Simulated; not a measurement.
The calculation used an electronic-structure code, DFT PBE, scalar-relativistic, plane waves, PAW. The screen uses 420 eV, coarse Γ-centred meshes (up to 0.6 Å⁻¹ on the start cell), Gaussian smearing of 0.2 eV, tolerances of 0.08 eV/Å and 0.8 GPa and 16 steps at most, with the symmetry of each start kept. No spin polarisation. Energies are free energies per atom, good to about 0.1 eV/atom between metallic cells, end volumes are rough, and groups of ends are read at 0.1 Å.

Two unrelaxed guesses for Yb2Sn3:

A.

```cif
data_structure
_symmetry_space_group_name_H-M 'P6/mmm'
_symmetry_Int_Tables_number 191
_cell_length_a 4.2431
_cell_length_b 4.2431
_cell_length_c 9.6190
_cell_angle_alpha 90.000
_cell_angle_beta 90.000
_cell_angle_gamma 120.000
_cell_volume 149.98
loop_
_atom_site_label
_atom_site_type_symbol
_atom_site_symmetry_multiplicity
_atom_site_Wyckoff_symbol
_atom_site_fract_x
_atom_site_fract_y
_atom_site_fract_z
_atom_site_occupancy
Yb1 Yb 2 e 0.00000 0.00000 0.73911 1
Sn1 Sn 2 d 0.33333 0.66667 0.50000 1
Sn2 Sn 1 a 0.00000 0.00000 0.00000 1
```

B.

```cif
data_structure
_symmetry_space_group_name_H-M 'Im-3m'
_symmetry_Int_Tables_number 229
_cell_length_a 8.6530
_cell_length_b 8.6530
_cell_length_c 8.6530
_cell_angle_alpha 90.000
_cell_angle_beta 90.000
_cell_angle_gamma 90.000
_cell_volume 647.88
loop_
_atom_site_label
_atom_site_type_symbol
_atom_site_symmetry_multiplicity
_atom_site_Wyckoff_symbol
_atom_site_fract_x
_atom_site_fract_y
_atom_site_fract_z
_atom_site_occupancy
Yb1 Yb 8 c 0.25000 0.25000 0.25000 1
Sn1 Sn 12 e 0.25835 0.00000 0.00000 1
```

Task: Does the order of the two change on relaxation?

Result: As given, B is lower by 1.03 eV/atom. Relaxed, B is lower by 0.30 eV/atom, so the order holds. A goes from P6/mmm at 30.0 Å³/atom to P6/mmm at 42.3 Å³/atom and gains 0.77 eV/atom. B goes from Im-3m at 32.4 Å³/atom to Im-3m at 35.5 Å³/atom and gains 0.05 eV/atom. The closest pair in A goes from Sn–Sn at 2.45 Å to Sn–Sn at 2.83 Å. The closest pair in B goes from Yb–Sn at 3.06 Å to Yb–Sn at 3.16 Å. At the end: counting all near atoms (those within 1.25 times the shortest distance at each site; a plus sign parts nearer from farther groups; a slash parts the counts of unlike sites), A has Yb 1+6, Sn 2/3+6 and B has Yb 6, Sn 8. The lowest end among all the guesses of this search lies 0.19 eV/atom under the better of the two.

The 4f shell of Yb is treated without a Hubbard U.

Two of the runs behind this (PBE cell relaxation; inputs of 5 to 10 atoms) took 28 s of wall time each, on one thread of Intel Xeon 6975P-C (Granite Rapids). Launch command: `dft run input.yaml --threads 1 --pin off --max-ram 2560MiB --backend cpu --events-out ev --progress --plain --runs-dir out`. The hosts were shared with other jobs. The program was a development build.
